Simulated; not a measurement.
The numbers come from plane-wave PAW DFT: PBE, no spin polarisation, 420 eV, 4×5×6 Γ-centred k points, fermi-dirac occupations (width 0.1 eV). Nothing was relaxed.

Computed maps in the lattice plane spanned by b (left to right, 5.47 Å, 17 points from zero) and c (bottom to top, 4.45 Å, 13 points from zero), 90° apart, at height 0.702 along a. The fields are smooth PAW ones with compensation charges, not the true ones near nuclei.

Valence density. Digits on a logarithmic scale: 0 up to 0.03 e/Å³, each further digit a factor of 1.6, 9 from 1.3 e/Å³ up:
```
99743468999877899
99853469999977899
99753468999877799
87643357887655678
65555545555433455
34678875433222223
35899997421111111
36999998421222221
36999998422333322
35899996422344332
34678875333344433
55445544555555555
87543346787666678
```

ELF. Ten even steps from '0' (0.02) to '9' (0.88):
```
79950189878854688
28960289517855783
79950289867754686
99710049998532478
74102102675211146
10389961011000011
03998997000000000
07970399300123200
07970399200355410
03998997000244310
00389961000012100
53002101453111124
99610038987533468
```

Problem. The cell is SrSeN₃. Which atoms lie within 0.2 Å of this plane, and where (fractions of b and c)?

Solution. Sr at (0.25, 0.35), N at (0.99, 0.83), N at (0.51, 0.83). The whole cell:
```yaml
crystal:
  lattice:
    - [6.56594, 0.00000, 0.00000]
    - [0.00000, 5.47135, 0.00000]
    - [-1.33278, 0.00000, 4.24794]
  atoms:
    - { symbol: Sr, position: [0.70160, 0.25000, 0.34730] }
    - { symbol: Sr, position: [0.29840, 0.75000, 0.65270] }
    - { symbol: Se, position: [0.15660, 0.25000, 0.06390] }
    - { symbol: Se, position: [0.84340, 0.75000, 0.93610] }
    - { symbol: N, position: [0.10810, 0.25000, 0.67350] }
    - { symbol: N, position: [0.89190, 0.75000, 0.32650] }
    - { symbol: N, position: [0.32870, 0.48550, 0.17430] }
    - { symbol: N, position: [0.67130, 0.98550, 0.82570] }
    - { symbol: N, position: [0.67130, 0.51450, 0.82570] }
    - { symbol: N, position: [0.32870, 0.01450, 0.17430] }
```

Origin: a known structure type with other elements, at an estimated volume, so it need not be a known compound. Caveats: many states at the Fermi level without spin polarisation, so a magnetic state may lie lower; atoms or cell far from equilibrium.

Cost: the run behind this (10 atoms in its input) took 1.7 min of wall time on one thread (processor not recorded). The program was a development build.
